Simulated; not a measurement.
**LaOF (PbFCl-type structure)**

Method: r²SCAN, scalar-relativistic; no spin polarisation; PAW, 500 eV, Γ-centred 6×6×4 mesh, 0.05 eV Gaussian smearing. The datasets are the program's generated set soft_2.

```yaml
crystal:
  lattice:
    - [3.98162, 0.00000, 0.00000]
    - [0.00000, 3.98162, 0.00000]
    - [0.00000, 0.00000, 6.02488]
  atoms:
    - { symbol: La, position: [0.50000, 0.00000, 0.20793] }
    - { symbol: La, position: [0.00000, 0.50000, 0.79207] }
    - { symbol: O, position: [0.00000, 0.00000, 0.00000] }
    - { symbol: O, position: [0.50000, 0.50000, 0.00000] }
    - { symbol: F, position: [0.50000, 0.00000, 0.61457] }
    - { symbol: F, position: [0.00000, 0.50000, 0.38543] }
```

The Crystallography Open Database holds a cell of this formula and space group, from which this one stands far in volume, proportions or bonds. The database's entry of this formula in the relaxed cell's space group, P4/nmm, has axes of 4.085 × 4.085 × 5.830 Å and 16.21 Å³/atom (2015), the relaxed one 3.982 × 3.982 × 6.025 Å and 15.92.

The cell has space group P4/nmm (read at 0.01 Å). In it the stress is 0.00, 0.00, 0.01, 0.00, 0.00, 0.00 GPa and the largest force component 0.002 eV/Å. Each change below starts from this cell, without further relaxation. Stress is in GPa, positive in compression, in the order xx, yy, zz, yz, xz, xy; energies are counted from the cell above.

Q: What happens when atom 5 (F) is moved by 0.08 Å along y?

A: The energy changes by 2.3 meV per cell, and the force on it along the shift is -0.058 eV/Å (−F/u = 0.72 eV/Å²). Stress: 0.03, 0.03, 0.02, -0.08, 0.00, 0.00.
```
atom  Fx (eV/Å)      Fy      Fz
 La1      0.000   0.037   0.004
 La2      0.000  -0.078  -0.003
  O3      0.000   0.009   0.000
  O4      0.000   0.029   0.007
  F5      0.000  -0.058  -0.006
  F6      0.000   0.060  -0.002
```
In a harmonic crystal the energy would rise by −½F·u = ½ × 0.72 × 0.08² eV = 2.3 meV, which matches.

Q: What stress follows from an engineering strain of 2 % in xy, atoms carried along?

A: 0.03, 0.03, 0.02, 0.00, 0.00, -0.91 GPa; the energy changes by 5.4 meV per cell. The gap on the mesh goes from 4.75 eV to 4.70 eV.
The change of the stress over the strain gives a clamped-atom stiffness of about 45 GPa for this component.
In a harmonic crystal the energy would rise by V(½Cε² − σ₀ε), with σ₀ the stress of the unstrained cell, = 5.4 meV, which matches.

Q: All atoms and the cell are disturbed at random:
```
CELL_PARAMETERS angstrom
3.96107 -0.01335 0.04626
-0.01335 4.00076 -0.00461
0.07000 -0.00698 6.06713
ATOMIC_POSITIONS crystal
La 0.47917 0.01702 0.23541
La 0.00295 0.45610 0.76507
O 0.00288 0.03619 0.03056
O 0.50615 0.47870 0.96363
F 0.51403 0.98723 0.62222
F 0.99482 0.52476 0.38312
```
Give the energy change, the stress and the forces.

A: 1029.4 meV per cell; stress -4.46, -2.39, -2.02, -0.81, 0.03, 0.13 GPa. The gap on the mesh goes from 4.75 eV to 3.11 eV.
| atom | Fx (eV/Å) | Fy | Fz |
| --- | --- | --- | --- |
| La1 | 0.387 | -0.109 | -3.799 |
| La2 | 0.043 | 0.473 | 3.501 |
| O3 | -0.283 | -1.162 | 0.077 |
| O4 | -0.189 | 0.711 | 0.716 |
| F5 | -0.077 | 0.154 | -0.078 |
| F6 | 0.119 | -0.067 | -0.418 |

Semilocal functionals underestimate band gaps, commonly by a third or more. No spin–orbit coupling, a notable omission for heavy elements.

The relaxed cell is markedly more elongated than the database entry, whose axial ratio is close to that of a fluorite superstructure. This suggests a different fluoride arrangement in the starting model rather than an ordinary functional error in bond lengths.

Here fluoride has one short La–F contact along the tetragonal axis and much longer lateral ones, so its sideways motion is soft, at 0.72 eV/Å². The force pattern fits an ionic picture: the axial La is dragged along, while the laterally placed La is drawn the opposite way, probably because Coulomb attraction outweighs the weak short-range repulsion at these long contacts.

In the random distortion both La ions move away from the oxide layer, and the large opposing forces pull them back towards it. The accompanying drop in the gap to 3.11 eV probably reflects uneven electrostatic potentials and altered overlap between anion p and La-derived states. The small restoring responses support local stiffness along the tested distortions, not a preference for this anion arrangement over the fluorite-related one.

Timing: 4 timed runs behind this (r2SCAN single point; inputs of 6 atoms) needed 6.9 to 25 s of wall time each, on 4 threads of Arm Neoverse V1. Launch command: `dft run input.yaml --threads 4 --pin off --max-ram 8192MiB --backend cpu --events-out ev --progress --plain --runs-dir out`. The hosts were shared, and the program was a development build.
